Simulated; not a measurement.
**BCl₃, a known structure type with other elements, at an estimated volume**

```xyz
8
Lattice="6.0663 0.0000 0.0000 -3.0331 5.2536 0.0000 0.0000 0.0000 6.5000" Properties=species:S:1:pos:R:3 pbc="T T T"
Cl    2.0219    0.0000    1.6250
Cl    1.0109    1.7510    4.8750
Cl   -1.0109    1.7510    1.6250
Cl    4.0444    0.0000    4.8750
Cl    2.0222    3.5025    1.6250
Cl   -2.0222    3.5025    4.8750
B    -0.0003    3.5025    1.6250
B     3.0328    1.7510    4.8750
```

Method: r2SCAN, no spin polarisation; PAW, plane waves to 500 eV, 5×5×4 Γ-centred mesh, fermi-dirac occupations (width 0.0357 eV), atoms fixed.

Task: What is the formation energy?

Result: -0.56 eV an atom against the elements' usual phases (free molecules for gases, crystals otherwise, with no correction for O₂ or N₂), so it is bound against them; other compounds may still compete. Relaxing would lower it.

Task: Which element gives electrons and which takes them?

Result: Bader charges in e: B +1.41, Cl -0.47. In the mean B gives up most and Cl takes most.

Task: Metal or insulator? Give the gap.

Result: The gap is 3.75 eV, indirect (the least direct gap found is 3.88 eV).

Task: Is the cell too large or too small?

Result: The pressure is -11.7 GPa (compression positive), so with the atoms held at these fractions the cell would first shrink; the forces are large, so a full relaxation may end otherwise. The principal stresses -17.9, -17.9, 0.6 GPa differ, so its shape would change too.

Task: Where is the largest force?

Result: The largest is on Cl1 (and as large on other atoms): 4.14 eV/Å, components (2.05, -3.60, 0.00). It makes 0° with the line to a nearest neighbour, B7 at 2.02 Å, pointing towards it.

Origin: a known structure type with other elements, at an estimated volume, so it need not be a known compound. Caveats: atoms or cell far from equilibrium.

Run time: the run behind this (8 atoms in its input) took 72 s of wall time on one thread (processor not recorded). The program was a development build.
